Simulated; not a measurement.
The calculation used DFT PBE, scalar-relativistic, plane waves, PAW. Cutoff 420 eV, Γ-centred meshes of about 0.25 Å⁻¹ or finer for metals and 0.3 Å⁻¹ for insulators (2π included), Gaussian smearing. No spin polarisation.

These are static total energies at zero pressure.

Two relaxed structures of SiP7:

A.

```
Si P
1.0
     4.91419    0.00000    0.00000
     0.00000    4.91419    0.00000
     0.00000    0.00000    4.91419
Si P
1 7
Direct
  0.00000 0.00000 0.00000
  0.50000 0.00000 0.00000
  0.00000 0.50000 0.00000
  0.00000 0.00000 0.50000
  0.00000 0.50000 0.50000
  0.50000 0.00000 0.50000
  0.50000 0.50000 0.00000
  0.50000 0.50000 0.50000
```

B.

```
Si P
1.0
     0.00000    3.47615    6.90573
     2.46851    0.00000    6.90573
     2.46851    3.47615    0.00000
Si P
1 7
Direct
  0.50000 0.50000 0.50000
  0.12761 0.62219 0.37781
  0.87239 0.37781 0.62219
  0.62219 0.12761 0.87239
  0.37781 0.87239 0.12761
  0.74887 0.74887 0.25113
  0.25113 0.25113 0.74887
  0.00000 0.00000 0.00000
```

**Question.** Which placement of the atoms is lower in energy, and by how much?

**Answer.** They are level within the accuracy (2 meV/atom apart, with B the lower in these runs). The two share one framework of sites and differ in which element sits where. A has space group Pm-3m (No. 221), 14.8 Å³/atom and no gap on its mesh; B has space group Fmmm (No. 69), 14.8 Å³/atom and no gap. Counting P atoms around Si (those within 1.25 times the shortest such distance or 1.15 times the sum of covalent radii), A and B both have Si 6. A and B both hold P–P bonds in all directions. Even the lower one lies +0.08 eV/atom against the reference forms of the elements (uncorrected), so neither is stable at this level. In A, Si is surrounded by 6 P at 2.46 Å; around P on a site of symmetry 4/mmm lie 2 Si at 2.46 Å and 4 P at 2.46 Å; around P on a second site of symmetry 4/mmm lie 6 P at 2.46 Å; 1 more site not described. In B, around Si lie 6 P at 2.44–2.47 Å; P on a site of symmetry m is surrounded by 5 P at 2.42–2.47 Å and 1 Si at 2.44 Å; P on a site of symmetry mm2 is surrounded by 6 P at 2.42–2.47 Å; 1 more site not described. Both come from trial cells of a structure search, whose lowest cell (R3m, 16.6 Å³/atom) lies 54 meV/atom below the lower of the two.

The k mesh leaves some 4 meV/atom of noise in the energy of each metallic cell. In Pm-3m, Fmmm an odd number of electrons in the primitive cell allows no gap without spin; a larger cell or a magnetic state could open one. With atoms moved at random, B came back. A had no clear such test and can be a saddle point.

Timing: 3 of the runs behind this (PBE cell relaxation; inputs of 8 atoms) took 23 s to 2.2 min of wall time each, on one thread of Intel Xeon at 2.7 GHz. Launch command: `dft run input.yaml --threads 1 --pin off --max-ram 2560MiB --backend cpu --events-out ev --progress --plain --runs-dir out`. The hosts were shared, so the times are rough. The program was a development build.
